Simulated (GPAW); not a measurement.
Crystal: CrF2.

```
CELL_PARAMETERS angstrom
3.03648 0.00000 0.00000
-1.51824 2.62967 0.00000
0.00000 0.00000 4.89848
ATOMIC_POSITIONS crystal
Cr 0.00000 0.00000 0.00000
F 0.33333 0.66667 0.25200
F 0.66667 0.33333 0.74800
```

Measurements of this composition are mostly on another form, of space group No. 14.

Base run:

```yaml
Program: GPAW 26.7.0
Functional: RPBE
Potentials_or_basis: the program's PAW data sets (release 1.2.1) made for this functional
Cutoff: 800 eV
Basis: pw
k_mesh: 7 × 7 × 5
Occupations: fermi-dirac, width 0.05 eV
Spin: collinear spin, ferromagnetic start
Starting_moments: "[3.0, 0.0, 0.0] μB"
```

Its results: pressure 4.3 GPa; net moment 4.00 μB per cell; site moments Cr +3.51; F +0.04 μB; largest force 0.827 eV/Å.

Problem. After a change of settings the same cell gave: pressure -4.1 GPa; net moment 4.00 μB per cell; site moments Cr +3.48; F +0.04 μB; largest force 1.239 eV/Å. Which change was it?
A. functional from RPBE to PBEsol; potentials or basis from the program's PAW data sets (release 1.2.1) made for this functional to PAW data sets generated in the run's folder for this functional
B. functional from RPBE to revPBE
C. functional from RPBE to LDA

Solution. A.

Caveats: a cell with one magnetic atom can't hold antiferromagnetic order, which such compounds often take; forces of over 1 eV/Å show positions far from the minimum, so gaps and moduli don't describe the material at rest (some runs).

Runs at the PBE level aren't shown here.

Wall times with 3 atoms in the input: LDA band structure, 53 s; revPBE band structure, 56 s; RPBE band structure, 56 s; PBEsol band structure, 60 s. They ran on one thread of Intel Xeon 6975P-C (Granite Rapids). The times give a sense of scale, and aren't a controlled comparison. The hosts were shared with other jobs, which can slow a run.
